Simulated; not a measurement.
All numbers below come from DFT PBE, scalar-relativistic, plane waves, PAW. Settings of the last relaxation (12-atom cell): 420 eV, 14×14×4 k points, Gaussian smearing of 0.10 eV, collinear spin.

Formation energies are uncorrected and refer to the elements' standard structures at the same level.

Q: Give a relaxed trial structure of a tetragonal metal with formula Al₆Co₅Ru, with a formation energy near −0.59 eV/atom and about 12 Å³ per atom, in a cell of 12 atoms.

A: Al₆Co₅Ru, space group P4/mmm (No. 123). Al on its first site has 8 Co at 2.47–2.49 Å and 6 Al at 2.84–2.89 Å; Al on its second site is surrounded by 4 Co at 2.51 Å, 4 Ru at 2.55 Å, 5 Al at 2.84–2.89 Å and 1 Al at 3.06 Å; Co on a site of symmetry 4mm is surrounded by 8 Al at 2.47–2.51 Å, 5 Co at 2.82–2.89 Å and 1 Ru at 2.98 Å; Ru has 8 Al at 2.55 Å, 4 Ru at 2.89 Å and 2 Co at 2.98 Å; 3 more sites not described.

```cif
data_structure
_symmetry_space_group_name_H-M 'P 1'
_symmetry_Int_Tables_number 1
_cell_length_a 2.8850
_cell_length_b 2.8850
_cell_length_c 17.2537
_cell_angle_alpha 90.000
_cell_angle_beta 90.000
_cell_angle_gamma 90.000
_cell_volume 143.61
loop_
_atom_site_label
_atom_site_type_symbol
_atom_site_fract_x
_atom_site_fract_y
_atom_site_fract_z
_atom_site_occupancy
Al1 Al 0.00000 0.00000 0.74653 1
Al2 Al 0.00000 0.00000 0.91137 1
Al3 Al 0.00000 0.00000 0.08863 1
Al4 Al 0.00000 0.00000 0.25347 1
Al5 Al 0.00000 0.00000 0.41797 1
Al6 Al 0.00000 0.00000 0.58203 1
Co1 Co 0.50000 0.50000 0.82704 1
Co2 Co 0.50000 0.50000 0.17296 1
Co3 Co 0.50000 0.50000 0.33632 1
Co4 Co 0.50000 0.50000 0.66368 1
Co5 Co 0.50000 0.50000 0.50000 1
Ru1 Ru 0.50000 0.50000 0.00000 1
```

The volume per atom is 11.97 Å³ and the density is 6.45 g/cm³. The formation energy is −0.59 eV/atom. The gap on the 14×14×4 mesh of the 12-atom cell is 0 eV (a metal). The net moment per atom is 0.00 μB and the moment by site is all under 0.1 μB.

It was reached by relaxing an invented guess, and it needn't be the stable form of this composition. The answer needn't be unique; the calculation gave this one.

A structure relaxed within its symmetry needn't be a true minimum. Site moments count only spheres around the atoms; the net moment includes the space between them.

Wall time of the runs with 12 atoms in the input, where recorded: PBE single point, 30 s; PBE cell relaxation (2 runs), 1.7 to 5.8 min each. They ran on 4 threads of Intel Xeon Platinum 8259CL (Skylake/Cascade Lake). Launch command: `dft run input.yaml --threads 4 --pin off --max-ram 8192MiB --backend cpu --events-out ev --progress --plain --runs-dir out`. This isn't a like-for-like benchmark. The hosts were shared, so the times are rough. The program was a development build.
